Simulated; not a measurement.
## LuNi₂: settings compared

Input:

```yaml
crystal:
  lattice:
    - [0.0, 3.466607, 3.466607]
    - [3.466607, 0.0, 3.466607]
    - [3.466607, 3.466607, 0.0]
  atoms:
    - { symbol: Ni, position: [0.625, 0.625, 0.625] }
    - { symbol: Ni, position: [0.125, 0.625, 0.625] }
    - { symbol: Ni, position: [0.625, 0.625, 0.125] }
    - { symbol: Ni, position: [0.625, 0.125, 0.625] }
    - { symbol: Lu, position: [0.0, 0.0, 0.0] }
    - { symbol: Lu, position: [0.25, 0.25, 0.25] }
  symmetry: { tolerance: 0.0003 }
kpoints:
  mp_grid: { grid: [5, 5, 5], shift: [0, 0, 0] }
magnetization:
  spin_polarized: false
scf:
  occupations: { method: fermi_dirac }
hamiltonian:
  pseudopotentials: { kind: paw }
  xc: r2scan
basis:
  ecutwfc: 500
output:
  forces: true
  stress: true
  eigenvalues: true
```

Run with:

```bash
dft run input.yaml --threads 1 --pin off --max-ram 2560MiB --backend cpu --events-out ev --progress --plain --runs-dir out
```

Origin of the cell: a known structure type with other elements, at an estimated volume, so it need not be a known compound.

The smearing width isn't typed, so it takes its default of 0.1 eV.

Output of this run (shortened):

```
Pseudopotentials: kind: paw
Pseudopotential: Ni, paw, valence charge 18, recommended cutoff 500 eV (meta_gga), Ni.paw
Pseudopotential: Lu, paw, valence charge 25, recommended cutoff 500 eV (meta_gga), Lu.paw
Functional definition: r2SCAN
  exchange = r2scan_x(k0 = k0, k1 = k1, a1 = a1)
  correlation = r2scan_c
Crystal: 6 atoms, lattice volume = 83.319 Å³
Basis set: ecut = 500 eV, 2085 PW (Γ), exchange–correlation on 144×144×144 points (64 copies of the dense FFT grid, shifted against one another)
Bands: 74, of which v1, the nominal top of the filled ones, is band 61 counted from 1 (60 counted from 0)
Symmetry: 48 space group operations
Space group: Fd-3m (ITA 227), of the structure as read, at distance tolerance 1.3e-3 Å
[… 7 lines left out …]
Initial density: superposition of atomic densities (neutral atoms: chi_scale 0, normalization atom), corrected by the library's trained network
Functional: x = r2scan, c = r2scan; τ floored in thin density (d = 2e-4 eV/Å³)
SCF iter   1: F=—  HF=-52871.247139 eV  Δρ=3.13e-2  dr2=7.30e-1  dr2_τ=1.98e-1
SCF iter   2: F=—  HF=-52871.497624 eV  Δρ=2.96e-2  dr2=3.77e-1  dr2_τ=1.46e-2  defer=14
SCF iter   3: F=—  HF=-52871.435953 eV  Δρ=1.42e-2  dr2=1.85e-1  dr2_τ=7.45e-4  defer=14
SCF iter   4: F=—  HF=-52871.425159 eV  Δρ=4.71e-3  dr2=2.85e-2  dr2_τ=5.08e-4  defer=14
SCF iter   5: F=—  HF=-52871.420401 eV  Δρ=5.26e-3  dr2=1.15e-2  dr2_τ=1.90e-4  defer=14
[… 4 lines left out …]
SCF iter  10: F=—  HF=-52871.421192 eV  Δρ=4.16e-4  dr2=8.86e-5  dr2_τ=5.68e-7  defer=14
SCF iter  11: F=—  HF=-52871.421188 eV  Δρ=1.49e-4  dr2=1.12e-5  dr2_τ=6.20e-8  defer=14
SCF iter  12: F=—  HF=-52871.421187 eV  Δρ=7.31e-5  dr2=2.54e-6  dr2_τ=2.81e-8  defer=14
SCF iter  13: F=—  HF=-52871.421187 eV  Δρ=3.20e-5  dr2=4.75e-7  dr2_τ=4.62e-9  defer=14
SCF iter  14: F=-52871.421187 eV  HF=-52871.421187 eV  Δρ=1.25e-6  dr2=1.27e-9  dr2_τ=4.52e-10
SCF 1 converged in 14 iterations: F = -52871.421187 eV  dr2 = 1.27e-9
SCF converged after 14 iterations
Free energy (F): -52871.421187 eV
Harris-Foulkes:  -52871.421187 eV  (|F-HF|=9.61e-9)
Internal energy: -52871.294635 eV  (E = F + TS)
E sigma→0 (E₀):  -52871.357911 eV
Entropy (-TS):   -0.126552 eV (-21.092 meV/atom)
Fermi energy:    19.325488 eV
--- Per-component energies (eV) ---
  E_band       = -874.161476
  E_kinetic    = 1986.670034
  E_local      = -25375.715898  (includes V_loc(G=0)·N_el)
  E_nonlocal   = 3694.664210
  E_hartree    = 10667.922703
  E_xc         = -751.313938
  E_vxc        = -1063.764592  (∫ρ·V_xc dr)
  E_paw        = -21344.081438  (= ΣΔE_a)
  E_vpaw       = -1519.772841  (= ΣTr[D̂ρ^β])
  E_aug_tail   = 0.000948  (compensation charges beyond the density's cutoff)
  E_vtau       = 67.911530  (kinetic-family band-sum trace: ∫τ·v_τ [+ j·A + Jᵃ·Aᵃ] dr)
  E_ewald      = -21749.596028
  E_core_change = 0.154772  (= ΣΔE_core)
  E_smearing   = -0.126552  (= −TS)
  Σ components = -52871.421187   (vs F -52871.421187, Δ=0.00e0)
--- Forces (eV/Å), atoms counted from 1 ---
  atom   1  Ni     0.000000    -0.000000     0.000000
  atom   2  Ni     0.000000    -0.000000     0.000000
  atom   3  Ni     0.000000    -0.000000    -0.000000
  atom   4  Ni     0.000000    -0.000000     0.000000
  atom   5  Lu     0.000000     0.000000     0.000000
  atom   6  Lu     0.000000     0.000000     0.000000
  max |Σ_I F_I| component: 3.70e-17 eV/Å
--- Stress (GPa, compression-positive) ---
        4.798797       0.000000      -0.000000
        0.000000       4.798797       0.000000
        0.000000       0.000000       4.798797
  P = ⅓ Tr σ = 4.7988 GPa (47.988 kbar)
```

The same input was run again with these changes:

1. `scf.occupations.width` default → 0.15; `scf.eigensolver.kind` default → davidson; `basis.precision` default → f64; `hamiltonian.hubbard` default → { sites: [{ species: Ni, l: d, u_eff: 8.0 }], double_counting: amf }
2. `scf.algorithm` default → density_mixing; `accuracy` default → high; `hamiltonian.xc` r2scan → pbe
3. `basis.xc_grid` default → 2
4. `scf.mixing` default → { algorithm: broyden, beta: 1.0, ndim: 1, preconditioner: none }; `scf.max_iter` default → 60

```json
{"run": "base", "end": "converged", "SCF iterations": "14", "P (GPa)": "4.80", "max force component (eV/Å)": "0.000", "moment (μB)": "–", "ΔE(σ→0) (meV/atom)": "0"}
{"run": "1", "end": "converged", "SCF iterations": "16", "P (GPa)": "6.67", "max force component (eV/Å)": "0.000", "moment (μB)": "–", "ΔE(σ→0) (meV/atom)": "–"}
{"run": "2", "end": "converged", "SCF iterations": "11", "P (GPa)": "9.87", "max force component (eV/Å)": "0.000", "moment (μB)": "–", "ΔE(σ→0) (meV/atom)": "–"}
{"run": "3", "end": "converged", "SCF iterations": "14", "P (GPa)": "4.80", "max force component (eV/Å)": "0.000", "moment (μB)": "–", "ΔE(σ→0) (meV/atom)": "0.02"}
{"run": "4", "end": "converged", "SCF iterations": "48", "P (GPa)": "4.80", "max force component (eV/Å)": "0.000", "moment (μB)": "–", "ΔE(σ→0) (meV/atom)": "0.00"}
```

Energies are compared only where functional, datasets, charge and starting cell are the same.

Caveats of the base run: no spin polarisation, so a magnetic state may lie lower; no spin-orbit coupling, though heavy elements are present; the k mesh is coarse if the cell is a metal.

The base run ran for 6.4 s on 1 thread of Intel(R) Xeon(R) 6975P-C (Granite Rapids), with other jobs on the host, peak memory 0.72 GiB, from the program's own first density.
